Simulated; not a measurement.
## Thermal properties of TiBr2 from its phonons

All numbers below come from DFT PBE, scalar-relativistic, plane waves, PAW. Plane waves to 420 eV; Γ-centred k mesh 12×12×4; fixed occupations. No spin polarisation. Phonons by linear response, acoustic sum rule imposed.

Equilibrium structure at this level:
```
CELL_PARAMETERS angstrom
3.46853 0.00000 0.00000
-1.73426 3.00383 0.00000
0.00000 0.00000 7.98915
ATOMIC_POSITIONS crystal
Ti 0.66667 0.33333 0.00000
Br 0.00000 0.00000 0.78841
Br 0.00000 0.00000 0.21159
```

It was reached by relaxing an invented guess, and it needn't be the stable form of this composition. The q mesh is coarse, so values between its points are rough. No dispersion correction is applied, so modes and constants that involve weak contacts between layers, chains or molecules come out too soft.

Force constants from linear response on a 2×2×1 q mesh, interpolated to a fine mesh.

Phonon density of states, in bins of 5 cm⁻¹:
```tsv
bin centre (cm⁻¹)	share of modes (%)
-2.5	0.0
2.5	0.0
7.5	0.1
12.5	0.2
17.5	0.2
22.5	0.3
27.5	0.4
32.5	0.4
37.5	0.5
42.5	0.5
47.5	0.6
52.5	0.7
57.5	0.7
62.5	0.8
67.5	0.9
72.5	1.0
77.5	1.2
82.5	1.3
87.5	1.5
92.5	1.8
97.5	2.5
102.5	2.3
107.5	2.4
112.5	3.2
117.5	3.3
122.5	4.6
127.5	6.1
132.5	3.3
137.5	5.6
142.5	0.9
147.5	1.8
152.5	6.0
157.5	0.4
162.5	5.7
167.5	3.6
172.5	1.8
177.5	0.0
182.5	0.0
187.5	0.0
192.5	0.0
197.5	0.0
202.5	0.0
207.5	0.0
212.5	0.0
217.5	0.0
222.5	0.0
227.5	0.0
232.5	0.0
237.5	0.9
242.5	7.0
247.5	8.9
252.5	5.5
257.5	0.0
262.5	0.0
267.5	0.0
272.5	0.0
277.5	0.9
282.5	4.3
287.5	1.8
292.5	1.2
297.5	0.9
302.5	0.8
307.5	0.6
312.5	0.4
317.5	0.0
```

Q: How much zero-point energy does an atom carry?

A: 31.2 meV.

Q: How large are the vibrational entropy and heat capacity at 300 K?

A: S = 4.07 k_B and C_V = 2.82 k_B per atom, 94 % of the Dulong–Petit value.

Q: Tabulate them against temperature.

A:
| T (K) | F_vib (meV/atom) | S (k_B/atom) | C_V (k_B/atom) |
| --- | --- | --- | --- |
| 100 | 26.8 | 1.37 | 1.89 |
| 200 | 7.7 | 2.97 | 2.62 |
| 300 | -22.9 | 4.07 | 2.82 |
| 400 | -61.7 | 4.90 | 2.89 |
| 500 | -106.8 | 5.55 | 2.93 |
| 600 | -157.0 | 6.08 | 2.95 |
| 700 | -211.4 | 6.54 | 2.96 |
| 800 | -269.5 | 6.94 | 2.97 |
| 900 | -330.8 | 7.29 | 2.98 |
| 1000 | -395.0 | 7.60 | 2.98 |

The PBE phonon run behind this took 5.6 min on one thread of Arm Neoverse V2, with a peak memory of 1.2 GiB. Launch command: `dft run input.yaml --threads 1 --pin off --max-ram 2560MiB --backend cpu --events-out ev --progress --plain --runs-dir out`. The host was shared, so the time is rough. The program was a development build.
